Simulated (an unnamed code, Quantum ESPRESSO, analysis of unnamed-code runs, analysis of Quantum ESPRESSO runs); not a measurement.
# Sb on a Ga site in GaAs: charge-transition level, QE: PBE (Quantum ESPRESSO), part 2 of 4

Aim: the charge-transition level of the Sb on a Ga site in GaAs, to be set beside the measurement. Set-up: QE: PBE, GBRV 1.5 PBE, 32-site cell, PBE lattice, k: the single point 1/4 1/4 1/4 then 2x2x2 shifted, start relaxed with the unnamed code. The model is a cell of 32 host atoms with 1 Ga taken out and 1 Sb put in. The level is the Fermi energy at which two charge states have equal formation energy, after a correction for the images of the charge. Other potentials or another program check that the number doesn't hang on one set of files.

Quantum ESPRESSO 7.5; QE: PBE, GBRV 1.5 PBE, 32-site cell, PBE lattice, k: the single point 1/4 1/4 1/4 then 2x2x2 shifted, start relaxed with the unnamed code.

So far: The structure; Relaxation, charge +1.

## 3. Single point, charge +1

The relaxed structure is kept, and the final numbers are taken at the final level and k-points.

This step: Quantum ESPRESSO plane-wave DFT, PBE, GBRV 1.5 PBE potentials; single point of a defect supercell.

pw.in

```
&CONTROL
  calculation = 'scf'
  prefix = 'pwscf'
  outdir = './tmp'
  pseudo_dir = './pseudo'
  tprnfor = .true.
  disk_io = 'low'
/
&SYSTEM
  ibrav = 0
  nat = 32
  ntyp = 3
  ecutwfc = 45
  ecutrho = 360
  nbnd = 194
  occupations = 'smearing'
  smearing = 'fd'
  degauss = 0.00073499
  nspin = 2
  starting_magnetization(1) = 0.0263
  starting_magnetization(2) = 0.0333
  starting_magnetization(3) = 0.1
  tot_magnetization = 1
  tot_charge = 1
  nosym = .true.
/
&ELECTRONS
  conv_thr = 3d-08
  electron_maxstep = 100
  mixing_beta = 0.3
/
ATOMIC_SPECIES
Ga    69.7230 ga_pbe_v1.4.uspp.F.UPF
Sb   121.7600 sb_pbe_v1.4.uspp.F.UPF
As    74.9216 as_pbe_v1.uspp.F.UPF
CELL_PARAMETERS angstrom
  -5.7369015769    5.7369015769   -5.7369015769
   5.7369015769    5.7369015769    5.7369015769
   5.7369015769   -5.7369015769   -5.7369015769
ATOMIC_POSITIONS crystal
Ga    -0.0060730001   -0.0075602866   -0.0053398559
Ga    -0.0060530869    0.2445917452    0.7424915352
[... 3 atom lines left out ...]
Ga     0.2495211095    0.2480802477    0.5058294109
Sb     0.2495158705    0.5001379464    0.2502253887
Ga     0.2495205946    0.7557878392   -0.0019019377
[... 1 atom line left out ...]
Ga     0.5051075511    0.2480172361    0.2502046860
Ga     0.5050770513    0.5001966803   -0.0019167232
[... 4 atom lines left out ...]
Ga     0.7572518930    0.7523799687    0.5023783435
[... 2 atom lines left out ...]
As    -0.0212195606    0.5001842865    0.2502449448
[... 2 atom lines left out ...]
As     0.2495282156    0.2293886695    0.2502305493
As     0.2495047251    0.5001959890   -0.0205110278
[... 4 atom lines left out ...]
As     0.5202454231    0.7709436190    0.5209488294
[... 3 atom lines left out ...]
As     0.7476779612    0.7513478237    0.2502168517
K_POINTS automatic
2 2 2 1 1 1
```

pp_potential.in

```
&INPUTPP
  prefix = 'pwscf'
  outdir = './tmp'
  filplot = 'potential.dat'
  plot_num = 11
/
&PLOT
  nfile = 1
  filepp(1) = 'potential.dat'
  iflag = 3
  output_format = 6
  fileout = 'potential.cube'
/
```

On the command line:

```
$ OMP_NUM_THREADS=1 mpirun -n 8 pw.x -nk 2 -in pw.in > pw.out
$ OMP_NUM_THREADS=1 mpirun -n 8 pp.x -in pp_potential.in > pp_potential.out
```

Log:

```text
[banner, memory and clock lines left out]
          URL

     one sub-group per band group will be used

     bravais-lattice index     =            0
     lattice parameter (alat)  =      18.7775  a.u.
     unit-cell volume          =    5096.6967 (a.u.)^3
     number of atoms/cell      =           32
     number of atomic types    =            3
     number of electrons       =       379.00 (up: 190.00, down: 189.00)
     number of Kohn-Sham states=          194
     kinetic-energy cutoff     =      45.0000  Ry
     charge density cutoff     =     360.0000  Ry
     scf convergence threshold =      3.0E-08
     mixing beta               =       0.3000
     number of iterations used =            8  plain     mixing
     Exchange-correlation= SLA  PW   PBE  PBE
                           (   1   4   3   4   0   0   0)

     celldm(1)=  18.777462  celldm(2)=   0.000000  celldm(3)=   0.000000
     celldm(4)=   0.000000  celldm(5)=   0.000000  celldm(6)=   0.000000

     crystal axes: (cart. coord. in units of alat)
               a(1) = (  -0.577350   0.577350  -0.577350 )
               a(2) = (   0.577350   0.577350   0.577350 )
               a(3) = (   0.577350  -0.577350  -0.577350 )

     reciprocal axes: (cart. coord. in units 2 pi/alat)
               b(1) = (  0.000000  0.866025 -0.866025 )
               b(2) = (  0.866025  0.866025 -0.000000 )
               b(3) = (  0.866025  0.000000 -0.866025 )

     PseudoPot. # 1 for Ga read from file:
     ga_pbe_v1.4.uspp.F.UPF
     Pseudo is Ultrasoft + core correction, Zval = 19.0
     Generated by new atomic code, or converted to UPF format
     Using radial grid of  871 points,  6 beta functions with:
                l(1) =   0
                l(2) =   0
                l(3) =   1
                l(4) =   1
                l(5) =   2
                l(6) =   2
     Q(r) pseudized with  8 coefficients,  rinner =    1.250   1.250   1.250
                                                       1.250   1.250

     PseudoPot. # 2 for Sb read from file:
     sb_pbe_v1.4.uspp.F.UPF
     Pseudo is Ultrasoft + core correction, Zval = 15.0
     Generated by new atomic code, or converted to UPF format
     Using radial grid of  891 points,  6 beta functions with:
                l(1) =   0
                l(2) =   0
                l(3) =   1
                l(4) =   1
[...]
Q(r) pseudized with  8 coefficients,  rinner =    1.350   1.350   1.350
                                                       1.350   1.350

     PseudoPot. # 3 for As read from file:
     as_pbe_v1.uspp.F.UPF
     Pseudo is Ultrasoft + core correction, Zval =  5.0
     Generated by new atomic code, or converted to UPF format
     Using radial grid of  875 points,  6 beta functions with:
[...]
l(2) =   0
                l(3) =   1
                l(4) =   1
                l(5) =   2
                l(6) =   2
     Q(r) pseudized with  8 coefficients,  rinner =    1.300   1.300   1.300
                                                       1.300   1.300

     atomic species   valence    mass     pseudopotential
     Ga               19.00    69.72300     Ga( 1.00)
     Sb               15.00   121.76000     Sb( 1.00)
     As                5.00    74.92160     As( 1.00)

     Starting magnetic structure
     atomic species   magnetization
     Ga              0.026
     Sb              0.033
     As              0.100

     No symmetry found

   Cartesian axes

     site n.     atom                  positions (alat units)
         1        Ga     tau(   1) = (  -0.0039417  -0.0047882   0.0022243  )
         2        Ga     tau(   2) = (   0.5733875  -0.2909573  -0.2839678  )
         3        Ga     tau(   3) = (   0.5823577  -0.0047602  -0.0017370  )
         4        Ga     tau(   4) = (   0.5823120   0.2903592   0.2933712  )
         5        Ga     tau(   5) = (   0.2891648  -0.2889764  -0.5770883  )
         6        Ga     tau(   6) = (   0.2912089  -0.0047505  -0.2928726  )
         7        Sb     tau(   7) = (   0.2891644   0.2883451   0.0002290  )
         8        Ga     tau(   8) = (   0.2911954   0.5815132   0.2933916  )
         9        Ga     tau(   9) = (   0.0049984   0.0041715  -0.5751007  )
        10        Ga     tau(  10) = (  -0.0039754   0.2903611  -0.2928869  )
        11        Ga     tau(  11) = (  -0.0039243   0.5815017  -0.0017111  )
        12        Ga     tau(  12) = (   0.5823121   0.2864142  -0.2928807  )
        13        Ga     tau(  13) = (  -0.2881831   0.2883775  -0.5770979  )
        14        Ga     tau(  14) = (  -0.2901233   0.5725910  -0.2839385  )
        15        Ga     tau(  15) = (   0.2891500   0.2883830  -0.5770904  )
        16        Ga     tau(  16) = (   0.2872355   0.5815381  -0.2928611  )
        17        As     tau(  17) = (   0.4339371  -0.4315729  -0.4345258  )
        18        As     tau(  18) = (   0.4317931  -0.1442370  -0.1423255  )
        19        As     tau(  19) = (   0.4455116   0.1320514   0.1565537  )
        20        As     tau(  20) = (   0.4317684   0.4309466   0.4328714  )
        21        As     tau(  21) = (   0.1444665  -0.1463654  -0.4344773  )
        22        As     tau(  22) = (   0.1328431   0.1320321  -0.1560982  )
[...]
absolute magnetization    =     1.07 Bohr mag/cell

     iteration # 11     ecut=    45.00 Ry     beta= 0.30
     Davidson diagonalization with overlap
     ethr =  2.59E-09,  avg # of iterations =  2.0

     total energy              =   -7060.65270942 Ry
     estimated scf accuracy    <       0.00000050 Ry

     total magnetization       =     1.00 Bohr mag/cell
     absolute magnetization    =     1.06 Bohr mag/cell

     iteration # 12     ecut=    45.00 Ry     beta= 0.30
     Davidson diagonalization with overlap
     ethr =  1.31E-10,  avg # of iterations =  5.4

     total energy              =   -7060.65271026 Ry
     estimated scf accuracy    <       0.00000028 Ry

     total magnetization       =     1.00 Bohr mag/cell
     absolute magnetization    =     1.06 Bohr mag/cell

     iteration # 13     ecut=    45.00 Ry     beta= 0.30
     Davidson diagonalization with overlap
     ethr =  7.36E-11,  avg # of iterations =  4.1

     total energy              =   -7060.65271056 Ry
     estimated scf accuracy    <       0.00000010 Ry

     total magnetization       =     1.00 Bohr mag/cell
     absolute magnetization    =     1.06 Bohr mag/cell

     iteration # 14     ecut=    45.00 Ry     beta= 0.30
     Davidson diagonalization with overlap
     ethr =  2.54E-11,  avg # of iterations =  3.1

     Magnetic moment per site  (integrated on atomic sphere of radius R)
     atom   1 (R=0.102)  charge= 17.0536  magn=  0.0014
     atom   2 (R=0.102)  charge= 17.0536  magn=  0.0014
     atom   3 (R=0.102)  charge= 17.0536  magn=  0.0014
     atom   4 (R=0.102)  charge= 17.0536  magn=  0.0014
     atom   5 (R=0.102)  charge= 17.0614  magn=  0.0085
     atom   6 (R=0.102)  charge= 17.0536  magn=  0.0014
     atom   7 (R=0.112)  charge= 12.1547  magn=  0.0836
     atom   8 (R=0.102)  charge= 17.0536  magn=  0.0014
     atom   9 (R=0.102)  charge= 17.0536  magn=  0.0014
     atom  10 (R=0.102)  charge= 17.0536  magn=  0.0014
[...]
atom  28 (R=0.102)  charge=  2.7291  magn=  0.0781
     atom  29 (R=0.102)  charge=  2.7486  magn=  0.0054
     atom  30 (R=0.102)  charge=  2.7487  magn=  0.0054
     atom  31 (R=0.102)  charge=  2.7486  magn=  0.0054
     atom  32 (R=0.102)  charge=  2.7486  magn=  0.0054

     End of self-consistent calculation

 ------ SPIN UP ------------

          k = 0.4330 0.4330-0.4330 ( 25972 PWs)   bands (ev):

   -87.3280 -87.3280 -87.3279 -87.3279 -87.3279 -87.3279 -87.3279 -87.3279
   -87.3278 -87.3278 -87.3278 -87.3278 -87.3169 -87.3168 -87.3168 -87.3168
   -87.3168 -87.3167 -87.3167 -87.3167 -87.3167 -87.3167 -87.3166 -87.3166
   -87.3141 -87.3141 -87.3141 -87.3140 -87.3140 -87.3140 -87.3139 -87.3139
   -87.3139 -87.3139 -87.3139 -87.3139 -87.2570 -87.2570 -87.2570 -87.2569
   -87.2569 -87.2569 -87.2533 -87.2533 -87.2532 -22.4118 -22.4118 -22.4118
   -22.3996 -22.3996  -7.8152  -7.8052  -7.8052  -7.8052  -7.8025  -7.8025
    -7.8024  -7.8016  -7.8016  -7.7964  -7.7964  -7.7964  -7.7580  -7.7560
    -7.7560  -7.7560  -7.7161  -7.7161  -7.7161  -7.7150  -7.7150  -7.7150
    -7.7140  -7.7140  -7.7062  -7.7062  -7.7041  -7.7041  -7.7040  -7.6993
[...]
8.1356   8.5744

          k = 0.0000 0.4330 0.0000 ( 26027 PWs)   bands (ev):

[...]
8.8278   8.8280

          k = 0.0000 0.0000-0.4330 ( 26027 PWs)   bands (ev):

[...]
8.8279   8.8280

          k =-0.4330 0.0000 0.0000 ( 26027 PWs)   bands (ev):

[...]
8.8278   8.8280

 ------ SPIN DOWN ----------

          k = 0.4330 0.4330-0.4330 ( 25972 PWs)   bands (ev):

[...]
8.1732   8.6253

          k = 0.0000 0.4330 0.0000 ( 26027 PWs)   bands (ev):

[...]
8.8551   8.8553

          k = 0.0000 0.0000-0.4330 ( 26027 PWs)   bands (ev):

[...]
8.8552   8.8553

          k =-0.4330 0.0000 0.0000 ( 26027 PWs)   bands (ev):

[...]
2.1052   2.2936   2.2936   2.3045   3.1427   3.1428   3.2304   3.2929
     3.7492   3.9205   3.9206   3.9772   4.3902   4.4047   4.4048   4.6119
     4.6236   4.6305   4.6305   4.6492   4.6755   4.6755   4.7139   4.7324
     4.7325   4.7497   4.8391   5.5699   5.6023   5.6023   5.7020   5.7275
     5.7556   5.7557   5.8606   6.2612   6.2612   7.8974   8.3123   8.7731
     8.8552   8.8553

     the spin up/dw Fermi energies are     7.9229    6.6963 ev

!    total energy              =   -7060.65271068 Ry
     estimated scf accuracy    <       0.00000002 Ry
     smearing contrib. (-TS)   =      -0.00000000 Ry
     internal energy E=F+TS    =   -7060.65271068 Ry

     The total energy is F=E-TS. E is the sum of the following terms:
     one-electron contribution =   -6287.28683934 Ry
     hartree contribution      =    3268.06154049 Ry
     xc contribution           =   -1276.71757349 Ry
     ewald contribution        =   -2764.70983833 Ry

     total magnetization       =     1.00 Bohr mag/cell
     absolute magnetization    =     1.06 Bohr mag/cell

     convergence has been achieved in  14 iterations

     Forces acting on atoms (cartesian axes, Ry/au):

     atom    1 type  1   force =     0.00075420    0.00079688   -0.00015436
     atom    2 type  1   force =     0.00077987    0.00015780   -0.00076572
     atom    3 type  1   force =    -0.00078859    0.00075637    0.00017088
     atom    4 type  1   force =    -0.00075899   -0.00015413   -0.00076928
     atom    5 type  1   force =     0.00000997   -0.00001542   -0.00000579
     atom    6 type  1   force =    -0.00017591    0.00076175    0.00076044
     atom    7 type  2   force =     0.00001759    0.00001532    0.00002598
     atom    8 type  1   force =    -0.00016772   -0.00076561   -0.00077408
     atom    9 type  1   force =    -0.00077984   -0.00077287   -0.00015821
     atom   10 type  1   force =     0.00078201   -0.00015282    0.00076209
[...]
atom   28 type  3   force =     0.00321605    0.00322176   -0.00324141
     atom   29 type  3   force =    -0.00122337   -0.00095482    0.00121409
     atom   30 type  3   force =    -0.00122561   -0.00120808    0.00096911
     atom   31 type  3   force =    -0.00120842    0.00121597   -0.00095915
     atom   32 type  3   force =    -0.00120796    0.00094381   -0.00122100

     Total force =     0.013624     Total SCF correction =     0.000616
```

Numbers from this step:

| Item | Value |
| --- | --- |
| total moment | 1.0000 μB |
| integral of the absolute spin density | 1.063 μB |

(Continued in part 3 of 4.)

[Logs are printed without paths, hosts, clocks, repeated set-up lines and the standing remarks that a program may print on its own settings, such as how far it seeks lower states.]

[Hosts, paths, dates, database ids (printed as entryN), source tags and the programs' standing remarks are cut or masked in the printed files.]

[For some hosts the program warned that the k-mesh of the response run may be too coarse for force constants and the static dielectric constant; such warnings are not shown here.]
